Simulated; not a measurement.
**Structures of Y$_{3}$I: which is lowest?**

Plane-wave DFT with scalar-relativistic PAW potentials, cutoff 420 eV, Γ-centred meshes chosen by cell and gap, Gaussian smearing with energies taken to zero width. Every cell was relaxed (cell and atoms) in a run of its own, within the symmetry of its start. Functional: PBE.

Relaxed structures (starts from databases or built by putting these elements on another compound's sites):
A. P6_3/mmc, 8 atoms in the computed cell, a = 6.984 Å, c = 5.740 Å; sites (symmetry × multiplicity) Y mm2 × 6, I -6m2 × 2; start: built
B. Pm-3n, 8 atoms in the computed cell, a = 6.277 Å; sites (symmetry × multiplicity) Y -4m.2 × 6, I m-3. × 2; start: built

**Question.** Rank them by energy. Could pressure change the order?

**Answer.**
| structure | group | E − E(lowest) (meV/atom) | V (Å³/atom) | gap on mesh (eV) |
| --- | --- | --- | --- | --- |
| B | Pm-3n | 0.0 | 30.92 | 0.00 |
| A | P6_3/mmc | 64 | 30.31 | 0.00 |

B is lowest, 64 meV/atom under A. The two lowest differ in volume by under 3 %, too little for a first-order estimate of what pressure does to that pair (other pairs aren't weighed here); with rigid cells even 3 % in favour of the higher one would need about 11 GPa. Other structures may lie lower than all of these, and vibrations aren't counted.

Spin-orbit coupling is left out, which matters for the bands of heavy elements.

Of two timed runs behind this (PBE cell relaxation; inputs of 8 atoms), the shorter took 20 s of wall time and the longer 53 s, on one thread of AMD EPYC 9R45 (Zen 5). Launch command: `dft run input.yaml --threads 1 --pin off --max-ram 2560MiB --backend cpu --events-out ev --progress --plain --runs-dir out`. The hosts were shared, and the program was a development build.
